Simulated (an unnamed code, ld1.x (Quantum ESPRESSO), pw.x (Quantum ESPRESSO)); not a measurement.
Equation-of-state test of one RRKJ potential (B)

ld1.x (Quantum ESPRESSO) 7.5 input, shortened:

```
&input
   title='B', zed=5., rel=1, dft='PBE', iswitch=3,
   config='[He] 2s2 2p1 3d-2'
 /
 &inputp
   pseudotype=2, tm=.false., lloc=0,
   nlcc=.true., rcore=1.15
 /
3
2P  2  1   1.00   0.00  3.30  3.30  0.0
3D  3  2  -2.00   0.20  2.65  2.65  0.0
2S  1  0   2.00   0.00  1.60  1.60  0.0
 &test
   configts(1)='2s2 2p1'
 /
```

Atomic tests: cutoffs needed: 18 Ry and 45 Ry (the cutoffs (Ry, on a coarse ladder) from which the occupation-weighted sum of valence levels, in a spherical-Bessel basis at the reference potential, stays within 10 and 1 mRy of its value at 400 Ry); ghost test: no extra level below or beside the all-electron valence levels (p, d, s, f tested) (spherical-Bessel basis up to 400 Ry, 20 bohr box); configuration tests: 1 of 7 tests not solved or not reliable.

Crystal test: bcc B in pw.x 7.5, no spin, 18³ k-points, Fermi–Dirac smearing 0.01 Ry, cutoffs 55/220 Ry. The reference is all-electron LAPW (unnamed code) with the same functional, mesh and smearing; V0 and B0 come from Birch–Murnaghan fits to the pressures at five volumes. Errors are pseudo minus all-electron; Δ is the rms difference of the E(V) curves that follow from these fits, minima aligned, over ±6 % about the mean V0. Mesh and smearing are coarse, so the numbers serve the comparison and aren't converged zero-temperature values; the lattice is a test structure that the element need not adopt.

All-electron: a0 = 2.308 Å (V0 = 6.15 Å³/atom), B0 = 225.7 GPa.

**Question.** How far does the potential miss the all-electron equation of state?

**Answer.** mean pressure error (GPa): -54.58. The pressure does not cross zero within the volumes sampled, so no fit is given. The largest radius (3.30 bohr) exceeds half the bond length (1.89 bohr), so the spheres overlap, which is one possible source of error among others. This is a poor potential for the solid. The pseudo pressure rises with volume over the whole range, a mechanical instability. Atomic configuration tests: 1 of 7 tests not solved or not reliable.

| V (Å³/atom) | P all-electron (GPa) | P pseudo (GPa) |
| --- | --- | --- |
| 5.869 | 11.78 | -55.58 |
| 6.024 | 4.93 | -55.23 |
| 6.178 | -1.02 | -54.85 |
| 6.332 | -6.17 | -54.42 |
| 6.487 | -10.61 | -53.89 |

**Question.** At the middle volume, how do free energy and pressure move when the wave cutoff is lowered (ecutrho kept at four times it)?

**Answer.**

```csv
cutoff (Ry),shift of F (meV/atom),shift of P (GPa)
25,+19.1,-0.10
33,+17.1,-0.15
44,+6.5,-0.51
```

The run at the middle volume (195 k-points, 5 iterations) took about 3.4 s on one core of a shared host (Neoverse-V2, 96 threads, 742 GiB, load 50).
